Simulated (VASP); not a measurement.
# SiO2 in VASP: notebook, part 3 of 3

VASP 6.6.1. Earlier steps stand in the parts before.

## Step 5: Single point, PBE

The input, INCAR:

```
SYSTEM = SiO2
ALGO = Normal ; EDIFF = 1E-6
ENCUT = 520 ; GGA = PE
ISIF = 2 ; ISMEAR = -1
ISYM = 0 ; LASPH = .True.
LCHARG = .False. ; LREAL = Auto
LWAVE = .False. ; NBANDS = 72
NELM = 80 ; PREC = Accurate
SIGMA = 0.1241
```

The input, KPOINTS:

```
k-points
0
Gamma
  1 1 1
  0 0 0
```

The input, POSCAR:

```
SiO2
1.0
    6.6801160000      0.0097880000     -0.1947280000
    0.0097880000      6.8389880000     -0.1197180000
   -0.1947280000     -0.1197180000      6.8867160000
Si O
7 14
Direct
    0.5952612082      0.3293321911      0.8847234322
    1.0084488631      0.6725119237      0.5534896477
    0.4828944879      0.7107742228      0.6527836412
    0.8129428816      0.9479039680      0.8935326952
    0.8761626344      0.3622934225      0.2342609223
    0.6269098364      0.0033080498      0.3172363913
    0.2491904198      0.1374060243      0.0669592483
    0.7559304065      0.1727386649      0.8063173715
    0.0772199286      0.0147897542      0.9708713822
    0.9022955427      0.7567433691      0.7394668241
    0.2325015212      0.6319875790      0.5648957856
    0.4974933899      0.8993485295      0.8023878290
    0.7480911440      0.4517231866      0.0595296348
    0.4045683771      1.0496851229      0.2481153564
    0.7714041589      0.9581131494      0.1398272238
    0.1065796162      0.2911545772      0.1932696919
    0.3620148849      0.2976621919      0.9444658320
    0.6371380225      0.7960799540      0.4443990013
    0.9004481853      0.5569916269      0.3953009530
    0.5818794672      0.4999186023      0.7056896901
    0.7700033701      0.2067767063      0.3794768232
```

Potentials or basis: VASP PAW PBE potentials, release 64 (Si, O).

On the command line:

```console
$ cat potpaw_PBE.64/Si/POTCAR potpaw_PBE.64/O/POTCAR > POTCAR
$ mpirun -np 1 vasp_gam > vasp.out
```

OUTCAR:

```text
SYSTEM = SiO2
   EDIFF = 1E-6
   ENCUT = 520
   GGA = PE
   ISIF = 2
   ISMEAR = -1
   ISYM = 0
   LASPH = .True.
   LREAL = Auto
   NELM = 80
   PREC = Accurate

 ion  position               nearest neighbor table
   1  0.595  0.329  0.885-   8 1.62  17 1.65  20 1.73  13 1.73   5 2.97   4 2.98   7 3.02
   2  0.008  0.673  0.553-  19 1.48  11 1.52  10 1.59   5 3.10
   3  0.483  0.711  0.653-  12 1.62  20 1.63  11 1.82  18 1.92   4 3.11
   4  0.813  0.948  0.894-   8 1.70  15 1.73  10 1.78   9 1.87  12 2.19   1 2.98   3 3.11
   5  0.876  0.362  0.234-  13 1.58  16 1.65  21 1.67  19 1.71   1 2.97   6 3.06   2 3.10
   6  0.627  0.003  0.317-  14 1.57  15 1.62  18 1.69  21 1.72   5 3.06   7 3.13
   7  0.249  0.137  0.067-   9 1.53  17 1.62  16 1.67  14 1.70   1 3.02   6 3.13
   8  0.756  0.173  0.806-   1 1.62   4 1.70
   9  0.077  0.015  0.971-   7 1.53   4 1.87
  10  0.902  0.757  0.739-   2 1.59   4 1.78
  11  0.233  0.632  0.565-   2 1.52   3 1.82
  12  0.497  0.899  0.802-   3 1.62   4 2.19
  13  0.748  0.452  0.060-   5 1.58   1 1.73
  14  0.405  0.050  0.248-   6 1.57   7 1.70
  15  0.771  0.958  0.140-   6 1.62   4 1.73
  16  0.107  0.291  0.193-   5 1.65   7 1.67
  17  0.362  0.298  0.944-   7 1.62   1 1.65
[... 173 lines left out ...]
      1     -19.4836      2.00000
      2     -18.9234      2.00000
      3     -18.4606      2.00000
      4     -18.3167      2.00000
      5     -18.2531      2.00000
      6     -18.0652      2.00000
[... 60 lines left out ...]
     67       8.7968      0.00000
     68       9.0323      0.00000
 [bands above 68 left out]

------------------------ aborting loop because EDIFF is reached ----------------------------------------

  FORCE on cell =-STRESS in cart. coord.  units (eV):
  Direction    XX          YY          ZZ          XY          YZ          ZX
  --------------------------------------------------------------------------------------
  -------------------------------------------------------------------------------------
  Total       -8.5623502     -6.6413591     -4.2605471     -2.1579122      7.4515199      4.3457519
  in kB      -43.6522100    -33.8586946    -21.7209400    -11.0013763     37.9890219     22.1553275
  external PRESSURE =     -33.0772815 kB  Pullay stress =       0.0000000 kB

 VOLUME and BASIS-vectors are now :
 -----------------------------------------------------------------------------
  energy-cutoff  :      520.00
  volume of cell :      314.27
      direct lattice vectors                 reciprocal lattice vectors
     6.680116000  0.009788000 -0.194728000     0.149821625 -0.000140310  0.004233900
     0.009788000  6.838988000 -0.119718000    -0.000140310  0.146265105  0.002538691
    -0.194728000 -0.119718000  6.886716000     0.004233900  0.002538691  0.145370941

 POSITION                                       TOTAL-FORCE (eV/Angst)
 -----------------------------------------------------------------------------------
      3.80736      2.15221      5.93750         0.905877      3.410504     -1.044803
     -0.04476      4.53312      3.72957        -1.254907      1.710831      3.496378
      3.10563      4.78755      4.31641         0.431701      0.502014     -2.003054
      5.26583      6.38369      5.88172         1.379046      1.241894      1.586287
      5.81080      2.45825      1.39930         2.298720     -1.020320      3.076902
      4.12609     -0.00922      2.06224         2.592185     -0.594862      0.590082
[... 13 lines left out ...]
      3.75450      3.34015      4.68673        -0.686059     -0.732968      1.128532
      5.07184      1.37625      2.43865        -1.334810     -0.255833      0.179195
 -----------------------------------------------------------------------------------
    total drift:                                0.007907     -0.003640     -0.003004

  FREE ENERGIE OF THE ION-ELECTRON SYSTEM (eV)
  ---------------------------------------------------
  free  energy   TOTEN  =      -156.3756147625 eV

  energy  without entropy=     -156.3754803573  energy(sigma->0) =     -156.37554756
```

OSZICAR:

```text
N       E                     dE             d eps       ncg     rms          rms(c)
DAV:   1     0.999954900383E+03    0.99995E+03   -0.65264E+04   144   0.149E+03
DAV:   2    -0.866455214734E+02   -0.10866E+04   -0.10340E+04   184   0.354E+02
DAV:   3    -0.178297302153E+03   -0.91652E+02   -0.90969E+02   176   0.113E+02
DAV:   4    -0.180164835274E+03   -0.18675E+01   -0.18610E+01   168   0.174E+01
DAV:   5    -0.180207726651E+03   -0.42891E-01   -0.42781E-01   168   0.252E+00    0.365E+01
DAV:   6    -0.156662469419E+03    0.23545E+02   -0.97008E+01   168   0.353E+01    0.171E+01
DAV:   7    -0.156487143657E+03    0.17533E+00   -0.31098E+00   168   0.724E+00    0.660E+00
DAV:   8    -0.156375785518E+03    0.11136E+00   -0.26575E-01   176   0.270E+00    0.287E+00
DAV:   9    -0.156370118727E+03    0.56668E-02   -0.10683E-01   168   0.175E+00    0.516E-01
DAV:  10    -0.156373064984E+03   -0.29463E-02   -0.15011E-02   168   0.653E-01    0.352E-01
DAV:  11    -0.156375396388E+03   -0.23314E-02   -0.56198E-03   160   0.351E-01    0.156E-01
DAV:  12    -0.156375596130E+03   -0.19974E-03   -0.64634E-04   184   0.164E-01    0.649E-02
DAV:  13    -0.156375641482E+03   -0.45351E-04   -0.49264E-04   160   0.107E-01    0.353E-02
DAV:  14    -0.156375622845E+03    0.18637E-04   -0.43265E-05   208   0.429E-02    0.237E-02
DAV:  15    -0.156375617410E+03    0.54352E-05   -0.29575E-05   160   0.259E-02    0.119E-02
DAV:  16    -0.156375614994E+03    0.24160E-05   -0.37081E-06   168   0.126E-02    0.435E-03
DAV:  17    -0.156375614763E+03    0.23111E-06   -0.27353E-06   152   0.831E-03
   1 F= -.15637561E+03 E0= -.15637555E+03  d E =-.134405E-03
```

stdout:

```text
POSCAR found type information on POSCAR SiO
 POSCAR found :  2 types and      21 ions
 scaLAPACK will be used
 LDA part: xc-table for (Slater+PW92), standard interpolation
 POSCAR, INCAR and KPOINTS ok, starting setup
 FFT: planning ... GRIDC
 FFT: planning ... GRID_SOFT
 FFT: planning ... GRID
 WAVECAR not read
 entering main loop
```

Run time: 52 s. Hardware: 1 thread of Intel Xeon Platinum 8259CL at 2.50GHz (Skylake/Cascade Lake), shared host; peak memory 0.32 GiB.

Results:

| Property | Result |
| --- | --- |
| Free energy | -156.3756 eV |
| Pressure | -3.3 GPa |
| Largest force | 5.686 eV/Å |

Forces in eV/Å, atoms in the order of the input:
```
Si   0.906  3.411 -1.045
Si  -1.255  1.711  3.496
Si   0.432  0.502 -2.003
Si   1.379  1.242  1.586
Si   2.299 -1.020  3.077
Si   2.592 -0.595  0.590
Si  -0.513  1.511  3.366
O   -0.026 -1.926  0.053
O   -2.300 -3.145 -2.865
O   -0.597  1.708  1.280
O    5.435  1.444  0.841
O    1.218 -1.499  0.184
O   -2.395 -0.624 -1.721
O   -2.528  0.673 -1.652
O    0.235 -1.835 -4.056
O   -1.174  1.300  0.929
O    2.425 -0.128 -1.053
O   -2.602  1.284  1.485
O   -1.508 -3.023 -3.799
O   -0.686 -0.733  1.129
O   -1.335 -0.256  0.179
```

Stress tensor (GPa, compression positive):
```
-4.37 -1.10  2.22
-1.10 -3.39  3.80
 2.22  3.80 -2.17
```

Caveat: the k points lie up to 0.94 Å⁻¹ apart; the atoms stand as in a frame of molecular dynamics.

## Step 6: Summary

```csv
cell,smearing,pressure (GPa),largest force (eV/Å)
"as given, atomic positions A",fermi-dirac 0.3102 eV,-1.0,11.49
"as given, atomic positions B",fermi-dirac 0.3102 eV,0.3,8.88
"as given, atomic positions C",fermi-dirac 0.3102 eV,-2.2,8.48
"as given, atomic positions D",fermi-dirac 0.1241 eV,-3.3,5.69
```

Alike in all rows: task single point; level PBE; potentials or basis VASP PAW PBE potentials, release 64 (Si, O); no spin polarisation; k mesh 1 × 1 × 1; cutoff (eV) 520.

Caveats: all runs use coarse meshes; the atoms stand as in a frame of molecular dynamics.

Total energies depend on the potentials used, so only differences within one code and one set of settings carry meaning.
